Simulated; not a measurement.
CdF2 (1T monolayer) was relaxed with 5 functionals, cell and atoms free, the symmetry of the start kept (meshes: PBE 12×12×1, r2SCAN 12×12×1, PBEsol 12×12×1, LDA 12×12×1, HSE06 6×6×1). Values at 0 K without nuclear motion; spin polarisation is off, and the phase may be a hypothetical one.

The PBE result:
```xyz
3
Lattice="3.5525 0.0000 0.0000 -1.7763 3.0766 0.0000 0.0000 0.0000 28.2548" Properties=species:S:1:pos:R:3 pbc="T T F"
Cd    0.0000    0.0000    9.0000
F     0.0000    2.0511    9.9947
F     1.7763    1.0255    8.0053
```
Two periodic directions, a and b.

In-plane lattice: a = 3.553 Å, b = 3.553 Å, γ = 120.0°; thickness between the outer nuclei 1.99 Å. Cd is surrounded by 6 F at 2.28 Å; F is surrounded by 3 Cd at 2.28 Å.

(1) How does the cell change with PBEsol?

(2) How does the cell change with r2SCAN?

(3) Held at the r2SCAN cell, what mean stress do LDA and PBE find, and does its sign point to their own minimum?

## Answers

(1) a = 3.491 Å; the area differs by -3.5 % from PBE's. Cd is surrounded by 6 F at 2.24 Å; F is surrounded by 3 Cd at 2.24 Å.

(2) a = 3.504 Å; the area differs by -2.7 % from PBE's. Cd has 6 F at 2.25 Å; F has 3 Cd at 2.25 Å.

(3) Yes. LDA -2.30 N/m, and its relaxed area is -3.6 % from r2SCAN's; PBE +1.89 N/m, and its relaxed area is +2.8 % from r2SCAN's. Compression counts positive, so a positive stress asks for a larger cell.

Cost: 7 timed runs behind this (inputs of 3 atoms) needed 4.2 to 56 s of wall time each (median 15 s), on 2 threads of AMD EPYC 7R13 (Zen 3), plus one NVIDIA H100 GPU for 5 of the runs. Among them: LDA single point, 4.2 s on 2 threads; HSE06 relaxation, 56 s on one NVIDIA H100 GPU, with 2 threads. The times give a sense of scale, and aren't a controlled comparison. The hosts were shared, and the program was a development build.
